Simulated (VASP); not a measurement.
Here is a VASP 6.6.1 calculation.

The input INCAR:

```
  PREC = Accurate
  ENCUT = 520
  EDIFF = 1E-6
  ISMEAR = 0
  SIGMA = 0.1
  LREAL = F
  LASPH = T
  NELM = 100
  ALGO = Fast
  ISIF = 2
  LWAVE = F
  LCHARG = F
  LDIPOL = T
  IDIPOL = 3
  DIPOL = 0.5 0.5 0.500
  GGA = PE
  IVDW = 12
  NBANDS = 18
```

The input KPOINTS:

```
regular mesh
0
Gamma
  15 15 1
```

POSCAR

```
TaS2
1.0
    3.3120782421      0.0000000000      0.0000000000
   -1.6560391211      2.8683438970      0.0000000000
    0.0000000000      0.0000000000     32.0000000000
Ta S
1 2
Direct
    0.0000000000      0.0000000000      0.5000000000
    0.3333333333      0.6666666667      0.5489545729
    0.3333333333      0.6666666667      0.4510454271
```

Potentials or basis: VASP PAW PBE potentials, release 64 (Ta_pv, S).

The run is started by

```console
$ cat potpaw_PBE.64/Ta_pv/POTCAR potpaw_PBE.64/S/POTCAR > POTCAR
$ mpirun -np 1 vasp_std > vasp.out
```

Task: Predict the dispersion energy per atom.

Result: -0.288 eV.

Task: Predict the largest force.

Result: 0.006 eV/Å.

Task: Estimate the band gap on the k mesh.

Result: None (metal or under the smearing width).

Forces on the atoms (eV/Å):
```
Ta   0.000  0.000  0.000
S    0.000  0.000  0.006
S    0.000  0.000 -0.006
```

Spin-orbit coupling is left out, which matters for the levels of Ta.

Timing: the PBE+D3(BJ) single point behind this (3 atoms in its input) took 3 min of wall time on one MPI rank of AMD EPYC 9R45 (Zen 5). The host was shared with other jobs.
